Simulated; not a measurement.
# C started on a Li site in rocksalt LiCl, 64 atoms, charge +1

All numbers below come from DFT, PBEsol, PAW, plane waves.

Command:

```sh
dft run in.yaml --threads 7 --pin off --max-ram 13300MiB --runs-dir r --events-out ev --progress --plain
```

The input less its lattice and atoms:

```yaml
crystal:
  symmetry: { detect: false }
kpoints:
  mp_grid: { grid: [1, 1, 1], shift: [0.25, 0.25, 0.25] }
hamiltonian:
  xc: pbesol
total_charge: 1
scf:
  occupations: { method: fermi_dirac, width: 0.01 }
relax:
  f_tol: 0.03
  max_steps: 80
  escape_saddle: false
  adjacent_minimum: "off"
output:
  forces: true
  eigenvalues: true
  populations: true
  charged_corrections: { epsilon: 11 }
```

Start:

```xyz
64
Lattice="10.1327 0.0000 0.0000 0.0000 10.1327 0.0000 0.0000 0.0000 10.1327" Properties=species:S:1:pos:R:3 pbc="T T T"
Cl    2.5117   10.1102    0.0081
Cl    2.5470    0.0213    5.0037
Cl    2.5546    5.0322   10.1195
Cl    2.5736    5.0718    5.0461
Cl    7.5817   10.1220    0.0012
Cl    7.6604    0.0302    5.0381
Cl    7.6058    5.0466   10.1136
Cl    7.5788    5.0549    5.0630
Cl    0.0129    2.5439   10.1216
Cl   10.0959    2.5468    5.0561
Cl   10.1235    7.5777    0.0165
Cl   10.1281    7.5602    5.0839
Cl    5.0624    2.5422   10.0946
Cl    5.0598    2.5598    5.0623
Cl    5.0830    7.5893   10.1303
Cl    5.0845    7.6081    5.0704
Cl   10.1307   10.1216    2.5033
Cl   10.1278    0.0043    7.6019
Cl    0.0023    5.0372    2.5107
Cl   10.1296    5.0589    7.5719
Cl    5.0455    0.0231    2.5042
Cl    5.1023   10.1319    7.5853
Cl    5.0527    5.0994    2.5363
Cl    5.0473    5.0959    7.5864
Cl    2.5685    2.4965    2.5518
Cl    2.5544    2.5329    7.6024
Cl    2.5180    7.6125    2.5609
Cl    2.5601    7.5616    7.6156
Cl    7.6117    2.5493    2.5245
Cl    7.6038    2.5324    7.5897
Cl    7.6104    7.5891    2.5430
Cl    7.6321    7.6036    7.6090
Li   10.1186   10.1191    0.0060
Li    0.0074   10.1314    5.0845
Li    0.0208    5.0700    0.0219
Li   10.1244    5.0533    5.0834
Li    5.0619   10.1203   10.1073
Li    5.0589   10.0869    5.0536
Li    5.0489    5.1088   10.1210
Li    2.5530    2.5527    0.0055
Li    2.5550    2.5425    5.0558
Li    2.5035    7.5421    0.0183
Li    2.5594    7.5849    5.0684
Li    7.5783    2.5434   10.1128
Li    7.6066    2.5408    5.0600
Li    7.5760    7.5914    0.0067
Li    7.5683    7.5932    5.0829
Li    2.5220    0.0006    2.5566
Li    2.5268    0.0073    7.6317
Li    2.5694    5.0883    2.5104
Li    2.4620    5.0836    7.5830
Li    7.5931   10.1319    2.5485
Li    7.5963   10.1287    7.5964
Li    7.6073    5.0585    2.5300
Li    7.6249    5.0974    7.6454
Li    0.0123    2.5102    2.5484
Li    0.0276    2.5064    7.6054
Li   10.1317    7.6104    2.5227
Li    0.0566    7.6382    7.5752
Li    5.0702    2.5454    2.5427
Li    5.0302    2.5368    7.6276
Li    5.0639    7.6055    2.5181
Li    5.0713    7.5925    7.6234
C     5.0795    5.0744    5.0741
```

Steps:

```tsv
step	energy less the first (eV)	largest force component (eV/Å)
start	0.000	0.984
1	-0.662	0.196
2	-0.690	0.196
3	-0.717	0.321
4	-0.808	0.578
5	-0.948	0.237
6	-1.253	0.188
7	-1.313	0.027
```

A structure on the way, about -0.72 eV from the start:

```xyz
64
Lattice="10.1327 0.0000 0.0000 0.0000 10.1327 0.0000 0.0000 0.0000 10.1327" Properties=species:S:1:pos:R:3 pbc="T T T"
Cl    2.5537    0.0011   10.1257
Cl    2.5871    0.0096    5.0641
Cl    2.5865    5.0662   10.1245
Cl    2.7217    5.0635    5.0701
Cl    7.5826   10.1322   10.1290
Cl    7.5608    0.0045    5.0666
Cl    7.5614    5.0629   10.1237
Cl    7.4086    5.0568    5.0661
Cl    0.0051    2.5543   10.1314
Cl   10.1325    2.5742    5.0629
Cl    0.0033    7.5878   10.1273
Cl   10.1299    7.5536    5.0600
Cl    5.0718    2.5750   10.1309
Cl    5.0675    2.7626    5.0706
Cl    5.0699    7.5535   10.1219
Cl    5.0646    7.4477    5.0632
Cl    0.0007    0.0010    2.5492
Cl    0.0022    0.0037    7.5785
Cl    0.0024    5.0646    2.5726
Cl   10.1280    5.0649    7.5483
Cl    5.0695    0.0088    2.5797
Cl    5.0696    0.0048    7.5498
Cl    5.0731    5.0573    2.7028
Cl    5.0674    5.0511    7.3835
Cl    2.5501    2.5399    2.5415
Cl    2.5473    2.5393    7.5939
Cl    2.5413    7.5940    2.5339
Cl    2.5445    7.5920    7.5907
Cl    7.6013    2.5396    2.5380
Cl    7.5966    2.5374    7.5886
Cl    7.5989    7.5915    2.5305
Cl    7.5995    7.5902    7.5864
Li    0.0023    0.0078    0.0076
Li    0.0010   10.1301    5.0678
Li    0.0060    5.0707    0.0136
Li    0.0011    5.0646    5.0629
Li    5.0666   10.1317    0.0021
Li    5.0692   10.0419    5.0682
Li    5.0734    5.0651    0.0318
Li    2.5235    2.5238    0.0065
Li    2.4941    2.5110    5.0659
Li    2.5130    7.6170   10.1314
Li    2.5114    7.6290    5.0583
Li    7.6147    2.5196   10.1288
Li    7.6405    2.5023    5.0694
Li    7.6129    7.6161   10.1262
Li    7.6091    7.6281    5.0611
Li    2.5232    0.0032    2.5261
Li    2.5214    0.0051    7.6180
Li    2.5208    5.0709    2.5065
Li    2.4811    5.0720    7.6179
Li    7.6089   10.1319    2.5241
Li    7.6058   10.1324    7.6147
Li    7.6259    5.0634    2.5004
Li    7.6380    5.0682    7.6342
Li    0.0077    2.5228    2.5219
Li    0.0041    2.5215    7.6165
Li    0.0016    7.6147    2.5153
Li    0.0076    7.6207    7.5972
Li    5.0777    2.5128    2.4941
Li    5.0681    2.4947    7.6456
Li    5.0727    7.6199    2.5080
Li    5.0706    7.6311    7.6085
C     5.0768    5.0040    5.0955
```

End:

```xyz
64
Lattice="10.1327 0.0000 0.0000 0.0000 10.1327 0.0000 0.0000 0.0000 10.1327" Properties=species:S:1:pos:R:3 pbc="T T T"
Cl    2.5444    0.0107   10.1205
Cl    2.5656    0.0675    5.0626
Cl    2.5662    5.0669   10.0658
Cl    2.4946    5.0585    5.0707
Cl    7.5876    0.0032   10.1282
Cl    7.5636    0.0316    5.0669
Cl    7.5670    5.0644   10.0989
Cl    7.3082    4.9649    5.1652
Cl   10.1321    2.5471   10.1297
Cl   10.1002    2.5674    5.0659
Cl   10.1223    7.5928   10.1206
Cl   10.0660    7.5730    5.0620
Cl    5.0726    2.5689   10.0996
Cl    5.1719    2.8262    5.1688
Cl    5.0687    7.5717   10.0663
Cl    5.0738    7.6382    5.0710
Cl   10.1222    0.0117    2.5402
Cl    0.0002    0.0010    7.5814
Cl   10.0658    5.0693    2.5573
Cl   10.1032    5.0645    7.5653
Cl    5.0684    0.0648    2.5577
Cl    5.0721    0.0321    7.5637
Cl    5.0763    5.0572    2.4947
Cl    5.1698    4.9632    7.3048
Cl    2.5457    2.5593    2.5421
Cl    2.5559    2.5523    7.5760
Cl    2.5308    7.6032    2.5267
Cl    2.5462    7.5876    7.5725
Cl    7.5778    2.5539    2.5542
Cl    7.6044    2.5314    7.5976
Cl    7.5730    7.5895    2.5416
Cl    7.5795    7.5788    7.5770
Li    0.0114   10.1251    0.0047
Li    0.0286   10.1070    5.0511
Li    0.0276    5.0800    0.0223
Li    0.1910    5.0961    5.0356
Li    5.0554   10.1078    0.0225
Li    5.0477    9.9404    5.0385
Li    5.0459    5.0921    0.1928
Li    2.5131    2.5381   10.1256
Li    2.4032    2.5848    5.0570
Li    2.5318    7.6051   10.1194
Li    2.5827    7.5531    5.0491
Li    7.6243    2.5136    0.0058
Li    7.7328    2.4012    5.0619
Li    7.5948    7.6223   10.1277
Li    7.5437    7.7274    5.0548
Li    2.5295    0.0097    2.5241
Li    2.5162    0.0010    7.5882
Li    2.5813    5.0806    2.5745
Li    2.4114    5.0712    7.5403
Li    7.5935    0.0039    2.5089
Li    7.6246   10.1257    7.6186
Li    7.5437    5.0765    2.4068
Li    7.7363    5.0640    7.7283
Li   10.1327    2.5421    2.5112
Li    0.0105    2.5152    7.6160
Li   10.1241    7.6064    2.5264
Li   10.1322    7.6198    7.5925
Li    5.0566    2.5850    2.4033
Li    5.0718    2.4004    7.7323
Li    5.0497    7.5528    2.5786
Li    5.0585    7.7247    7.5432
C     5.3767    4.7547    5.3742
```

The run converged.

Time: 55 s of wall time on 7 threads of a Neoverse-V2 processor, on a host shared with other runs; peak host memory 1.7 GiB.

(1) How much energy did the relaxation gain, and which atom moved most?

The one k point has no symmetry partners, which can distort the end along one axis.

Answers

(1) 1.31 eV in 7 steps, from a start with small random displacements; atom 64 (C) moved 0.53 Å, the median atom 0.06 Å (drift of the whole cell removed).
